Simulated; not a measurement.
NaGaO2, settings compared

The input file (plane waves):

```yaml
crystal:
  lattice:
    - [1.486565, 2.574805, 0.0]
    - [-1.486565, 2.574805, 0.0]
    - [0.0, -1.716537, 5.487363]
  atoms:
    - { symbol: Na, position: [0.0, 0.0, 0.0] }
    - { symbol: Ga, position: [0.5, 0.5, 0.5] }
    - { symbol: O, position: [0.228, 0.228, 0.684] }
    - { symbol: O, position: [0.772, 0.772, 0.316] }
  symmetry: { tolerance: 0.0003 }
kpoints:
  mp_grid: { grid: [7, 7, 7], shift: [0, 0, 0] }
magnetization:
  spin_polarized: false
scf:
  occupations: { method: methfessel_paxton, width: 0.0746 }
hamiltonian:
  pseudopotentials: { kind: paw }
  xc: r2scan
basis:
  ecutwfc: 500
output:
  forces: true
  stress: true
  eigenvalues: true
```

The command:

```bash
dft run input.yaml --threads 1 --pin off --max-ram 2560MiB --backend cpu --events-out ev --progress --plain --runs-dir out
```

Origin of the cell: a known structure type with other elements, at an estimated volume, so it need not be a known compound.

Output of this run (shortened):

```
Pseudopotentials: kind: paw
Pseudopotential: Na, paw, valence charge 9, recommended cutoff 500 eV (meta_gga), Na.paw
Pseudopotential: Ga, paw, valence charge 13, recommended cutoff 500 eV (meta_gga), Ga.paw
Pseudopotential: O, paw, valence charge 6, recommended cutoff 500 eV (meta_gga), O.paw
Functional definition: r2SCAN
  exchange = r2scan_x(k0 = k0, k1 = k1, a1 = a1)
  correlation = r2scan_c
Crystal: 4 atoms, lattice volume = 42.007 Å³
Basis set: ecut = 500 eV, 1095 PW (Γ), exchange–correlation on 96×96×180 points (64 copies of the dense FFT grid, shifted against one another)
Bands: 21, of which v1, the nominal top of the filled ones, is band 17 counted from 1 (16 counted from 0)
Symmetry: 12 space group operations
[… 11 lines left out …]
Initial density: superposition of atomic densities (neutral atoms: chi_scale 0, normalization atom), corrected by the library's trained network
Functional: x = r2scan, c = r2scan; τ floored in thin density (d = 2e-4 eV/Å³)
SCF iter   1: F=—  HF=-6418.847279 eV  Δρ=1.22e-2  dr2=2.89e-2  dr2_τ=1.21e-1
SCF iter   2: F=—  HF=-6418.929132 eV  S|Δr|=    0.00e0  Δρ=4.81e-3  dr2=4.28e-3  dr2_τ=5.25e-4
SCF iter   3: F=—  HF=-6418.929878 eV  S|Δr|=    0.00e0  Δρ=2.30e-3  dr2=7.57e-4  dr2_τ=6.40e-5
SCF iter   4: F=—  HF=-6418.929848 eV  S|Δr|=    0.00e0  Δρ=5.75e-4  dr2=1.42e-4  dr2_τ=2.31e-5
SCF iter   5: F=—  HF=-6418.929808 eV  S|Δr|=    0.00e0  Δρ=1.25e-4  dr2=5.66e-6  dr2_τ=8.20e-7
SCF iter   6: F=—  HF=-6418.929805 eV  S|Δr|=    0.00e0  Δρ=4.55e-5  dr2=2.35e-7  dr2_τ=5.54e-8
SCF iter   7: F=-6418.929805 eV  HF=-6418.929805 eV  S|Δr|=    0.00e0  Δρ=9.76e-6  dr2=1.38e-8  dr2_τ=2.26e-9
SCF 1 converged in 7 iterations: F = -6418.929805 eV  dr2 = 1.38e-8
SCF converged after 7 iterations
Stability not checked: this state was not tested for a lower state beside it, because cold or Methfessel-Paxton smearing, or corrected tetrahedra, fill the levels in a way that the test cannot read (fill_not_monotonic; […]
Free energy (F): -6418.929805 eV
Harris-Foulkes:  -6418.929805 eV  (|F-HF|=3.93e-9)
Internal energy: -6418.929805 eV  (E = F + TS)
E sigma→0 (E₀):  -6418.929805 eV
Fermi energy:    8.855784 eV
--- Per-component energies (eV) ---
  E_band       = -220.998263
  E_kinetic    = 593.203026
  E_local      = -3621.946817  (includes V_loc(G=0)·N_el)
  E_nonlocal   = 647.884034
  E_hartree    = 1518.044046
  E_xc         = -246.374271
  E_vxc        = -326.590245  (∫ρ·V_xc dr)
  E_paw        = -2602.846913  (= ΣΔE_a)
  E_vpaw       = -570.965205  (= ΣTr[D̂ρ^β])
  E_aug_tail   = 0.001953  (compensation charges beyond the density's cutoff)
  E_vtau       = 21.330403  (kinetic-family band-sum trace: ∫τ·v_τ [+ j·A + Jᵃ·Aᵃ] dr)
  E_ewald      = -2706.151643
  E_core_change = -0.743219  (= ΣΔE_core)
  E_smearing   = 0.000000  (= −TS)
  Σ components = -6418.929805   (vs F -6418.929805, Δ=0.00e0)
--- Forces (eV/Å), atoms counted from 1 ---
  atom   1  Na    -0.000000    -0.000000     0.000000
  atom   2  Ga    -0.000000     0.000000     0.000000
  atom   3  O      0.000000    -0.000000     1.153469
  atom   4  O      0.000000     0.000000    -1.153469
  max |Σ_I F_I| component: 9.25e-18 eV/Å
--- Stress (GPa, compression-positive) ---
        2.494451       0.000000       0.000000
        0.000000       2.494451       0.000000
       -0.000000       0.000000      -1.243289
  P = ⅓ Tr σ = 1.2485 GPa (12.485 kbar)
```

The same input was run again with these changes:

1. `basis.xc_grid` default → 1
2. `accuracy` default → medium; `scf.n_extra_bands` default → 4; `scf.lower_state_search` default → standard
3. `scf.occupations.method` methfessel_paxton → gaussian; `scf.occupations.width` 0.0746 → 0.2
4. `ecutwfc` default → 400; `scf.max_iter` default → 80

```tsv
run	end	SCF iterations	P (GPa)	max force component (eV/Å)	moment (μB)	ΔE(σ→0) (meV/atom)
base	converged	7	1.25	1.153	–	0
1	converged	7	1.24	1.147	–	0.04
2	converged	7	1.25	1.153	–	0.00
3	converged	7	1.25	1.153	–	0.00
4	input refused	0	–	–	–	–
```

Energies are compared only where functional, datasets, charge and starting cell are the same.

Run 3: wide smearing.

Time of the base run: 5 s on 1 thread of Arm Neoverse V2, with other jobs on the host, peak memory 0.44 GiB, from the program's own first density.
